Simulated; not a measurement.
The calculation used an electronic-structure code, DFT PBE, scalar-relativistic, plane waves, PAW. Plane waves to 420 eV, a 4×4×4 mesh through Γ for the 18-atom cell and 0.02 eV Gaussian smearing; no spin polarisation.

Formation energies are uncorrected and count from the elements' standard states at the same level.

Question: Find a candidate cubic semiconductor that holds Li and 1 more element, with a gap near 2.7 eV, a formation energy near −1.53 eV/atom and a density near 0.42 g/cm³, in a cell of 18 atoms. Its symmetry should be I4_132 (No. 214).

Answer: Li₂O, space group I4_132 (No. 214). Around Li lie 2 O at 1.79 Å and 2 Li at 2.55 Å; O is surrounded by 4 Li at 1.79 Å.

```cif
data_structure
_symmetry_space_group_name_H-M 'I4_132'
_symmetry_Int_Tables_number 214
_cell_length_a 11.2721
_cell_length_b 11.2721
_cell_length_c 11.2721
_cell_angle_alpha 90.000
_cell_angle_beta 90.000
_cell_angle_gamma 90.000
_cell_volume 1432.23
loop_
_atom_site_label
_atom_site_type_symbol
_atom_site_symmetry_multiplicity
_atom_site_Wyckoff_symbol
_atom_site_fract_x
_atom_site_fract_y
_atom_site_fract_z
_atom_site_occupancy
Li1 Li 24 g 0.87500 0.21734 0.53266 1
O1 O 12 d 0.25000 0.62500 0.00000 1
```

The volume per atom is 39.78 Å³ and the density is 0.42 g/cm³. The formation energy is −1.531 eV/atom and the gap on the 4×4×4 mesh of the 18-atom cell is 2.70 eV.

The cell was found from a structure generator's guess, not taken from experiment. The answer needn't be unique; the calculation gave this one.

Kohn–Sham gaps at this level usually fall short of measured ones. Symmetry constrained the relaxation, so the result can be a saddle point. Another cell of Li2O relaxed alike, in Im-3m, lies 61 meV/atom lower, so this cell isn't the stable form at this level.

Wall-clock times with 18 atoms in the input, where recorded: PBE single point, 7.1 s; PBE cell relaxation (3 runs), 37 s to 2 min each. They ran on one thread of Arm Neoverse V1 or Arm Neoverse V2. Launch command: `dft run input.yaml --threads 1 --pin off --max-ram 2560MiB --backend cpu --events-out ev --progress --plain --runs-dir out`. This isn't a like-for-like benchmark. The hosts were shared, so the times are rough. The program was a development build.
